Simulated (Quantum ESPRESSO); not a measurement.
# HfC in Quantum ESPRESSO: convergence with smearing width

Crystal: HfC.

```
Hf C
1.0
    -1.39667    2.49718    1.84734
     1.39667   -2.49718    1.84734
     1.39667    2.49718   -1.84734
Hf C
1 1
Direct
  0.98471 0.98471 0.00000
  0.67945 0.17945 0.50000
```

The cell was built by a generator and needn't be a form met in nature.

```yaml
Program: Quantum ESPRESSO 7.5
Task: single point
Functional: LDA
Potentials_or_basis: PseudoDojo 0.4.1 SR LDA stringent
Cutoff: 1796 eV
Density_cutoff: 7184 eV
k_mesh: 8 × 8 × 8
Occupations: fermi-dirac, width 0.5 eV
Spin: no spin polarisation
```

These are the settings of the first run; the series varies smearing width, with any setting tied to it.

Hardware: 1 thread of Arm Neoverse V2 (shared host).

| smearing width | energy less the tightest run, at zero smearing (meV/atom) | pressure (GPa) | largest force (eV/Å) | SCF cycles | CPU time (s) | peak memory (GiB) |
| --- | --- | --- | --- | --- | --- | --- |
| 0.5 eV | 34.62 | 54.22 | 10.820 | 10 | 140 | 0.22 |
| 0.3 eV | 9.77 | 54.15 | 10.768 | 10 | 130 | 0.22 |
| 0.2 eV | 2.85 | 54.33 | 10.763 | 10 | 130 | 0.22 |
| 0.136 eV | 0.84 | 54.46 | 10.770 | 10 | 130 | 0.22 |
| 0.1 eV | 0.35 | 54.53 | 10.775 | 10 | 130 | 0.22 |
| 0.05 eV | 0.04 | 54.61 | 10.780 | 10 | 140 | 0.22 |
| 0.025 eV | 0.00 | 54.62 | 10.781 | 10 | 140 | 0.22 |
| 0.01 eV | 0.00 | 54.62 | 10.781 | 10 | 140 | 0.22 |

Against the tightest run, the energy stays within 1 meV/atom from 0.136 eV on; the pressure stays within 0.1 GPa from 0.1 eV on; the largest force stays within 0.005 eV/Å from 0.05 eV on. The tightest run that finished is the yardstick and may itself not be fully converged.

Caveat, for the tightest run too: the pressure on the cell as given is tens of GPa; forces of over 1 eV/Å show positions far from the minimum, so gaps and moduli don't describe the material at rest.
